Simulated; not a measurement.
Two free-standing sheets computed with an electronic-structure code: HfGe2N4 (MoSi2N4-type monolayer, relaxed with r2SCAN, a = 3.139 Å); SnO2 (1T monolayer, relaxed with r2SCAN, a = 3.189 Å). Levels count from the vacuum; they are Kohn-Sham or hybrid levels of free sheets, without interface dipoles, strain from stacking or quasiparticle shifts. All cells are spin-unpolarised, without nuclear motion, and some may be hypothetical.

| level | HfGe2N4 valence top (eV) | HfGe2N4 conduction bottom (eV) | SnO2 valence top (eV) | SnO2 conduction bottom (eV) |
| --- | --- | --- | --- | --- |
| PBE | -6.23 | -4.86 | -8.29 | -5.42 |
| r2SCAN | -6.55 | -4.78 | -8.72 | -5.28 |
| HSE06 | -7.08 | -4.62 | -9.54 | -5.08 |
| PBE0 | -7.46 | -4.28 | -9.95 | -4.74 |

Q: Work out the band offsets of the pair with HSE06.

A: Valence offset: -7.08 − (-9.54) = 2.46 eV, with HfGe2N4 on top. Conduction offset: |-4.62 − (-5.08)| = 0.46 eV, with SnO2 lower.

Q: Which type of alignment is that, and where do carriers collect?

A: Type II: holes collect in HfGe2N4 and electrons in SnO2, across an interlayer gap of -5.08 − (-7.08) = 2.00 eV. All levels in the table give this type.

Q: What is the lattice mismatch?

A: (3.189 − 3.139)/3.139 = +1.6 %, so a stack forms a moiré pattern or strains both layers.

Q: Do the edges of SnO2 straddle the water redox levels at pH 0, −4.44 and −5.67 eV?

A: The conduction bottom, -5.08 eV, lies 0.64 eV below H⁺/H₂, and the valence top, -9.54 eV, 3.87 eV below O₂/H₂O: no.

Spin-orbit coupling is left out, which matters wherever the heavy atoms make up the band edges.

Where an edge lies off the special points, it is a point of the mesh or the k point where a search put PBE's edge or least direct gap, reused for the other functionals, whose own edges may lie a little apart; PBE's own value is read along its path and can be a few hundredths of an eV high.

The meshes of the hybrids are coarse, so their gaps aren't converged to the digits shown.

For some runs the program warns that the potential is rough where the density is thin, which bears on empty states near the vacuum.

Wall times, where recorded: PBE band structure (2 runs, 3 to 7 atoms), 5.7 to 10 s each on 2 to 4 threads; r2SCAN single point (2 runs, 3 to 7 atoms), 8.8 to 16 s each on 2 to 4 threads; PBE relaxation (7 atoms), 49 s on 4 threads; r2SCAN relaxation (7 atoms), 57 s on 4 threads; HSE06 single point (7 atoms), 2.7 min on 4 threads; PBE0 single point (7 atoms), 2.7 min on 4 threads. They ran on Arm Neoverse V1 (where recorded). Launch command of the longest: `dft run input.yaml --threads 4 --pin off --max-ram 5529MiB --backend cpu --events-out ev --progress --plain --runs-dir out`. This isn't a like-for-like benchmark. Some hosts were shared, and the program was a development build.
